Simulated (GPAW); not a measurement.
Runs of GPAW 26.7.0 on CuO. Symmetry: F-43m, No. 216, cubic system. The conventional cell has a = 4.655 Å, b = 4.655 Å, c = 4.655 Å, α = 90.00°, β = 90.00°, γ = 90.00°. Cu (site symmetry -43m) is surrounded by 4 O at 2.02 Å. Around O (site symmetry -43m) lie 4 Cu at 2.02 Å. Measurements of this composition are mostly on another form, of space group No. 15.

```tsv
task	level	potentials or basis	spin	U	cell	k mesh	smearing	optimizer	fmax	max steps	target pressure	convergence	gap on the mesh (eV)	pressure (GPa)	moment (μB)
single point	PBE	GPAW PAW data sets (gpaw-data 1.2.1), pw	off	-	atoms moved at random, drawn with an rms of 0.05 Å	10 × 10 × 10	fermi-dirac 0.05 eV	-	-	-	-	-	none	-8.3	-
single point	r2SCAN+U	GPAW PAW data sets (gpaw-data 1.2.1), pw	collinear, ferromagnetic start	Cu d U = 6 eV	as given	7 × 7 × 7	gaussian 0.05 eV	-	-	-	-	-	none	(a)	0.00
relaxation of cell and atoms	LDA	the program's PAW data sets (release 1.2.1) made for this functional, pw	off	-	relaxed to 30 GPa	10 × 10 × 10	fermi-dirac 0.05 eV	BFGS	0.02 eV/Å	60	30 GPa	density=1e-05 forces=0.0001	none	30.0	-
single point	r2SCAN+U	GPAW PAW data sets (gpaw-data 1.2.1), pw	collinear, zero start	Cu d U = 8 eV	as given	7 × 7 × 7	gaussian 0.05 eV	-	-	-	-	-	none	-12.8	0.00
relaxation of cell and atoms	LDA	the program's PAW data sets (release 1.2.1) made for this functional, pw	off	-	relaxed	10 × 10 × 10	fermi-dirac 0.05 eV	BFGS	0.02 eV/Å	60	-	density=1e-05 forces=0.0001	none	-0.1	-
```

Alike in all rows: cutoff (eV) 800.

Task: Estimate the missing entries.

Result: (a) -13.3.

Caveats: with this Cu data set, volumes or pressures lay over 1.5 % or 2 GPa off other programs in two to four cells of ten; an odd number of electrons without spin polarisation forces a metal (some runs); a magnetic or distorted state may lie lower (some runs); semilocal functionals often make such compounds metallic where correlation or magnetic order opens a gap, which also shifts bond lengths (some runs); the PAW data sets were made with another functional, which shifts forces and pressure a little (some runs); the real-space grid changes only in steps as the cell moves (some runs).

A gap of «none» marks a metal or a gap under the smearing width.

Wall time of the runs with 2 atoms in the input: r2SCAN+U single point (2 runs), 53 s to 2.2 min each on one thread of Intel Xeon Platinum 8488C (Sapphire Rapids); LDA cell relaxation (2 runs), 91 s to 1.7 min each on one thread of Arm Neoverse V2; PBE single point, 5.1 min on one thread of Arm Neoverse V1. The times give a sense of scale, and aren't a controlled comparison. The hosts were shared with other jobs.
